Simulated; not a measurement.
TiS:

```
CELL_PARAMETERS angstrom
3.60866 0.00000 0.00000
-1.80433 3.12519 0.00000
0.00000 0.00000 3.52187
ATOMIC_POSITIONS crystal
Ti 0.00000 0.00000 0.00000
S 0.66667 0.33333 0.50000
```

The cell comes from a database or a generator and needn't be the stable form of this composition.

Base run:

* Program: an electronic-structure code
* Functional: RPBE
* Potentials or basis: built-in PAW
* Cutoff: 420 eV (not typed: the program's choice for these potentials)
* k mesh: 9 × 9 × 8
* Occupations: fermi-dirac, width 0.05 eV
* Spin: no spin polarisation

Its results: band gap on the k mesh none (metal or under the smearing width); pressure -19.1 GPa.

The run is repeated on the same cell with these changes: functional from RPBE to PBEsol. What comes out?

Band gap on the k mesh none (metal or under the smearing width); pressure -25.0 GPa.

PBEsol binds more tightly than RPBE, so the same cell stands under less pressure.

Caveats: so large a pressure means that the cell lies far from this level's equilibrium, or that cutoff or potentials fall short; the PAW data sets come from PBE, with cores solved anew for the run's functional, which leaves a small shift of forces and pressure.

Wall times with 2 atoms in the input: RPBE band structure, 4.2 s; PBEsol band structure, 4.9 s. They ran on 2 threads of Intel Xeon at 2.7 GHz. Each time covers all that its run computed. The hosts were shared, so the times are rough. The program was a development build.
